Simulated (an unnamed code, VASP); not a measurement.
MgTe: VASP beside the unnamed code

Contents of INCAR:

```
  PREC = Accurate
  ENCUT = 520
  EDIFF = 1E-6
  ISMEAR = -1
  SIGMA = 0.02
  LREAL = F
  LASPH = T
  NELM = 100
  ALGO = Fast
  ISIF = 2
  LWAVE = F
  LCHARG = F
  GGA = PE
  NBANDS = 11
```

File KPOINTS:

```
regular mesh
0
Gamma
  8 8 8
```

POSCAR

```
MgTe
1.0
    0.0676798016      3.3007913452      3.3007913452
    3.3007913452      0.0676798016      3.3007913452
    3.3007913452      3.3007913452      0.0676798016
Mg Te
1 1
Direct
    0.0016660895      0.0016660895      0.0016660895
    0.2483339105      0.2483339105      0.2483339105
```

Input for the unnamed code:

```yaml
crystal:
  lattice:
    - [0.0676798016, 3.3007913452, 3.3007913452]
    - [3.3007913452, 0.0676798016, 3.3007913452]
    - [3.3007913452, 3.3007913452, 0.0676798016]
  atoms:
    - { symbol: Mg, position: [0.0016660895, 0.0016660895, 0.0016660895] }
    - { symbol: Te, position: [0.2483339105, 0.2483339105, 0.2483339105] }
kpoints:
  mp_grid: { grid: [8, 8, 8] }
  band_path:
    path:
      - [0.0, 0.0, 0.0]
      - [-0.5, -0.5, 0.0]
      - [-0.375, -0.375, 0.25]
      - [-0.375, 0.0, 0.375]
      - [0.0, 0.0, 0.5]
      - [-0.5, -0.25, 0.25]
    npoints: 1
hamiltonian:
  xc: pbe
scf:
  occupations: { method: fermi_dirac, width: 0.02 }
  n_extra_bands: 4
output:
  forces: true
  stress: true
  eigenvalues: true
```

Change from the starting cell: shear_111 strain +3.1%.

Alike in both runs: task single point; functional PBE; k mesh 8 × 8 × 8; occupations fermi-dirac, width 0.02 eV; no spin polarisation.

|  | VASP | unnamed code |
| --- | --- | --- |
| version | VASP 6.6.1 | unnamed code |
| potentials or method | VASP PAW PBE potentials, release 64 (Mg, Te) | plane waves, PAW |
| plane-wave cutoff (eV) | 520 | 420 |
| valence electrons in the cell | 8 | 26 |

|  | VASP | unnamed code | unnamed code less VASP |
| --- | --- | --- | --- |
| gap on the k mesh at the Fermi level (eV) | 2.20 | 2.21 | +0.011 |
| pressure (GPa) | -0.4 | -0.4 | +0.02 |
| largest component of the traceless stress (GPa) | 0.38 | 0.38 | -0.003 |
| rms of the force components (eV/Å) | 0.003 | 0.003 | -0.0002 |

Atom by atom the forces differ by 0.000 eV/Å (rms over components). The two sets of potentials don't hold the same shells in valence.

Caveats: spin-orbit coupling is left out, which moves the levels of the heavy elements.
